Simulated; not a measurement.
Input and output of a single-point calculation on MoOTe (Janus 1T monolayer) (r2SCAN). The cell was relaxed with r2SCAN and then strained (in-plane biaxial +5.0 %), with the atoms relaxed again with r2SCAN; k points keep the names of the unstrained zone.

```yaml
crystal:
  lattice:
    - [3.3902298084, 0.0, 0.0]
    - [-1.6951149042, 2.9360251387, 0.0]
    - [0.0, 0.0, 29.9731591336]
  atoms:
    - { symbol: Mo, position: [0.0, 0.0, 0.3135525676] }
    - { symbol: O, position: [0.3333333333, 0.6666666667, 0.3381658193] }
    - { symbol: Te, position: [0.6666666667, 0.3333333333, 0.2490875602] }
  periodic: [true, true, false]
kpoints:
  mp_grid: { grid: [12, 12, 1] }
  band_path:
    path:
      - [0.0, 0.0, 0.0]
      - [0.5, 0.0, 0.0]
      - [0.3333333333, 0.3333333333, 0.0]
      - [0.135417, 0.432292, 0.0]
    npoints: 1
hamiltonian:
  xc: r2scan
scf:
  occupations: { method: fermi_dirac, width: 0.02 }
  n_extra_bands: 4
output:
  forces: true
  stress: true
  eigenvalues: true
```

Some lines of the output have been replaced by numbered gaps.
```
scf.n_extra_bands = 4 over 18 filled bands (N_el = 36.0): the run solves 22 bands
Pseudopotential: Mo, paw, valence charge 14, recommended cutoff 500 eV (meta_gga)
Pseudopotential: O, paw, valence charge 6, recommended cutoff 500 eV (meta_gga)
Pseudopotential: Te, paw, valence charge 16, recommended cutoff 500 eV (meta_gga)
Functional definition: r2SCAN
Crystal: 3 atoms, lattice volume = 298.347 Å³
Basis set: ecut = 500 eV, 7609 PW (Γ)
Symmetry: 6 space group operations
Space group: P3m1 (ITA 156)
k-points: 19 of 144 (time reversal used)
SCF converged after 9 iterations
Free energy (F): -12530.263132 eV
Internal energy: -12530.262233 eV  (E = F + TS)
E sigma→0 (E₀):  -12530.262682 eV
Entropy (-TS):   -0.000899 eV (-0.300 meV/atom)
[1]
--- Forces (eV/Å), atoms counted from 1 ---
  atom   1  Mo      0.00000      0.00000      0.00015
  atom   2  O       0.00000      0.00000    -0.00202
  atom   3  Te      0.00000      0.00000      0.00180
--- 2D stress c σ (N/m, compression-positive) ---
[2]
--- Band table (eV; the first three rows and the last of 19) ---
[3]
```

The rows of the band table are 0: (0, 0, 0) = Γ, 1: (0, 0.083, 0), 2: (0, 1/6, 0), 18: (1/3, 1/3, 0) = K.

Problem. Give the withheld lines. They hold the stress, the Fermi energy and the band table.

Solution.
```
[1]
Fermi energy:    -4.196683 eV
[2]
       -3.631535       0.000000       0.000000
        0.000000      -3.631535       0.000000
        0.000000       0.000000       0.000000
  P = ½ c Tr σ = -3.6315 N/m
[3]
  k-point 0: bands = […, -10.8939, -10.5089, -8.2795, -5.1303, -5.1303, -3.9359, -3.5632, -3.5632, -1.2643, -0.2879]
  k-point 1: bands = […, -10.8321, -10.3685, -8.1590, -5.4398, -5.3168, -4.3196, -3.4270, -3.2945, -1.1490, -0.6008]
  k-point 2: bands = […, -10.6636, -10.1336, -7.8847, -6.4629, -5.6828, -4.5934, -3.2298, -3.1155, -1.5466, -0.6446]
  k-point 18: bands = […, -10.3815, -10.1166, -9.2156, -8.3369, -7.9330, -4.8234, -3.9537, -3.7452, -2.4154, -0.3500]
```
Only the leading digits can be foreseen; the rest is this run's record.

r2SCAN gives no gap: the lowest nominally empty band dips 0.24 eV below the top of the last filled one (its bottom at k = (0.135, 0.432, 0), the top at Γ), so the cell is a metal or semimetal at this level. The gap is the least over the mesh and the extra points. At this geometry r2SCAN finds -3.63 N/m, compression counted positive: its own equilibrium area is smaller.

Run as `dft run input.yaml --threads 4 --pin off --max-ram 5529MiB --backend cpu --events-out ev --progress --plain --runs-dir out`. Wall time 14 s on 4 threads of Arm Neoverse V1, on a shared host; peak host memory 1.1 GiB.

No spin polarisation and no zero-point or thermal motion; the cell was built from a prototype and may be hypothetical.

No spin-orbit coupling is included; it can move band edges with weight on the heavy atoms by tenths of an eV.
